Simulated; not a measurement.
All cells: G0W0@PBE, full frequency by contour deformation, all-electron datasets in plane waves (scalar-relativistic, Gaussian nuclei); response cutoff 200 eV, empty bands to 200 eV, primitive cells on a 4×4×4 mesh, no spin-orbit coupling. Band edges are those of the mesh. The mesh is coarse, the sums aren't at the basis limit and many cells are compressed or hypothetical, so the values aren't those of the ambient crystals.

(1) Order these cells by the G0W0 gap between the Kohn-Sham band edges, smallest first.
A.
```
Zr O
1.0
     0.00000    2.47040    2.47040
     2.47040    0.00000    2.47040
     2.47040    2.47040    0.00000
Zr O
1 2
Direct
  0.00000 0.00000 0.00000
  0.25000 0.25000 0.25000
  0.75000 0.75000 0.75000
```
B.
```cif
data_structure
_symmetry_space_group_name_H-M 'P 1'
_symmetry_Int_Tables_number 1
_cell_length_a 4.0396
_cell_length_b 4.0396
_cell_length_c 4.0396
_cell_angle_alpha 60.000
_cell_angle_beta 60.000
_cell_angle_gamma 60.000
_cell_volume 46.61
loop_
_atom_site_label
_atom_site_type_symbol
_atom_site_fract_x
_atom_site_fract_y
_atom_site_fract_z
_atom_site_occupancy
Ca1 Ca 0.00000 0.00000 0.00000 1
Se1 Se 0.50000 0.50000 0.50000 1
```
C.
```xyz
4
Lattice="1.4572 0.8413 4.5677 -1.4572 0.8413 4.5677 0.0000 -1.6826 4.5677" Properties=species:S:1:pos:R:3 pbc="T T T"
Rh    0.0000    0.0000    0.0000
Li    0.0000    0.0000    6.8515
O     0.0000    0.0000    3.4258
O     0.0000    0.0000   10.2773
```
D.
```
CELL_PARAMETERS angstrom
0.00000 2.80000 2.80000
2.80000 0.00000 2.80000
2.80000 2.80000 0.00000
ATOMIC_POSITIONS crystal
Al 0.00000 0.00000 0.00000
As 0.25000 0.25000 0.25000
```

Results:

(1) D (2.06 eV), C (2.79 eV), B (3.27 eV), A (5.13 eV).

Model cells at fixed atoms, which needn't be the relaxed known crystals. The mesh overscreens AlAs strongly, which shrinks the G0W0 correction.
